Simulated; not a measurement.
## Structures of Bi₃As₂: which is lowest?

Plane-wave DFT with scalar-relativistic PAW potentials, cutoff 420 eV, Γ-centred meshes chosen by cell and gap, Gaussian smearing with energies taken to zero width. Every cell was relaxed (cell and atoms) in a run of its own, within the symmetry of its start. Functional: PBE.

Relaxed structures (starts from databases or built by putting these elements on another compound's sites):
A. Pn-3m, 10 atoms in the computed cell, a = 7.016 Å; sites (symmetry × multiplicity) Bi -42.m × 6, As .-3m × 4; start: built
B. P-3m1, 5 atoms in the computed cell, a = 5.311 Å, c = 6.120 Å; sites (symmetry × multiplicity) Bi -3m. × 1 + 3m. × 2, As 3m. × 2; start: built

Q: Rank them by energy. Could pressure change the order?

A:
| structure | group | E − E(lowest) (meV/atom) | V (Å³/atom) | gap on mesh (eV) |
| --- | --- | --- | --- | --- |
| B | P-3m1 | 0.0 | 29.90 | 0.00 |
| A | Pn-3m | 126 | 34.53 | 0.00 |

B is lowest, 126 meV/atom under A. The lowest is also the densest of these, so pressure wouldn't bring one of the others in at first order. Other structures may lie lower than all of these, and vibrations aren't counted.

Spin-orbit coupling is left out, which matters for the bands of heavy elements. For Tl, Pb and Bi spin-orbit coupling shifts energies too.

Of two timed runs behind this (PBE cell relaxation; inputs of 5 to 10 atoms), the shorter took 2.7 min of wall time and the longer 4 min, on one thread of Arm Neoverse V1 or Arm Neoverse V2. Launch command: `dft run input.yaml --threads 1 --pin off --max-ram 2560MiB --backend cpu --events-out ev --progress --plain --runs-dir out`. The hosts were shared, and the program was a development build.
